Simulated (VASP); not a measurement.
Cu2O:

```
CELL_PARAMETERS angstrom
0.00000 2.51141 2.51141
2.51141 0.00000 2.51141
2.51141 2.51141 0.00000
ATOMIC_POSITIONS crystal
Cu 0.25000 0.25000 0.25000
Cu 0.75000 0.75000 0.75000
O 0.00000 0.00000 0.00000
```

The cell was built by a generator and needn't be a form met in nature.

The cell isn't the ideal one: species swapped into the TiF2 type (Fm-3m, No. 225).

```yaml
Program: VASP 6.6.1
Task: relaxation of cell and atoms
Functional: PBE
Potentials_or_basis: VASP PAW PBE potentials, release 64 (Cu, O)
Cutoff: 600 eV
k_mesh: 6 × 6 × 6
Occupations: gaussian, width 0.1 eV
Spin: collinear spin, typed start
Starting_moments: "[1.0, 1.0, 0.0] μB"
```

At the start: pressure 12.8 GPa; volume 10.56 Å³/atom.

**Question.** How do energy, volume and symmetry change on relaxing?

**Answer.** Over 3 steps the energy falls by 35.6 meV/atom and the volume is 11.53 Å³/atom (+9.1 %); space group Fm-3m (No. 225, to 0.05 Å); moment 0.00 μB per cell.

Step by step:
| step | energy change (eV) | largest force (eV/Å) | pressure (GPa) | volume (Å³) |
| --- | --- | --- | --- | --- |
| 1 | 0.0000 | 0.0000 | 12.82 | 31.68 |
| 2 | -0.0942 | 0.0000 | -3.48 | 35.71 |
| 3 | -0.1068 | 0.0000 | 0.06 | 34.58 |

Final structure:
```
CELL_PARAMETERS angstrom
0.00000 2.58576 2.58576
2.58576 0.00000 2.58576
2.58576 2.58576 0.00000
ATOMIC_POSITIONS crystal
Cu 0.25000 0.25000 0.25000
Cu 0.75000 0.75000 0.75000
O 0.00000 0.00000 0.00000
```

Caveat: the k mesh is coarse (spacing up to 0.36 Å⁻¹), so the values aren't converged.

The PBE cell relaxation behind this (3 atoms in its input) took 68 s of wall time on one MPI rank of Intel Xeon Platinum 8488C (Sapphire Rapids). Launch command: `mpirun -np 1 vasp_std > vasp.out`. The host was shared with other jobs, which can slow a run.
